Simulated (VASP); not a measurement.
A run of VASP 6.6.1 is set up as follows.

Contents of INCAR:

```
SYSTEM = Pd
  ALGO = Normal
  EDIFF = 1E-6
  ENCUT = 520
  GGA = PS
  ISIF = 2
  ISMEAR = 0
  LASPH = .True.
  LCHARG = .True.
  LELF = .True.
  LREAL = .False.
  LVHAR = .True.
  LWAVE = .False.
  NBANDS = 22
  NELM = 100
  PREC = Accurate
  SIGMA = 0.1
```

The input KPOINTS:

```
k-points
0
Gamma
  6 6 4
  0 0 0
```

POSCAR

```
Pd
1.0
    3.6038394014      0.0000000000      0.0000000000
   -1.8019197007      3.1210164728      0.0000000000
    0.0000000000      0.0000000000      4.0886764389
Pd
3
Direct
    0.2254000000      0.0000000000      0.3333333333
    0.0000000000      0.2254000000      0.6666666667
    0.7746000000      0.7746000000      0.0000000000
```

Potentials or basis: VASP PAW PBE potentials, release 64 (Pd).

Run with:

```sh
$ cat potpaw_PBE.64/Pd/POTCAR > POTCAR
$ mpirun -np 1 vasp_std > vasp.out
```

**Question.** Estimate the pressure.

**Answer.** 86.4 GPa.

**Question.** What does it give for the band gap on the k mesh?

**Answer.** None (metal or under the smearing width).

**Question.** Predict the largest force.

**Answer.** 17.165 eV/Å.

Stress tensor (GPa, compression positive):
```
 60.38   0.00   0.00
  0.00  60.38   0.00
  0.00   0.00 138.56
```

Caveat: the k mesh is coarse (spacing up to 0.38 Å⁻¹), so the values aren't converged; the pressure on the cell as given is tens of GPa; the PAW data sets were made with another functional, which shifts forces and pressure a little.

Run time: the PBEsol single point behind this (3 atoms in its input) took 11 s of wall time on one MPI rank of AMD EPYC 9R45 (Zen 5). The host was shared, so the time is rough.
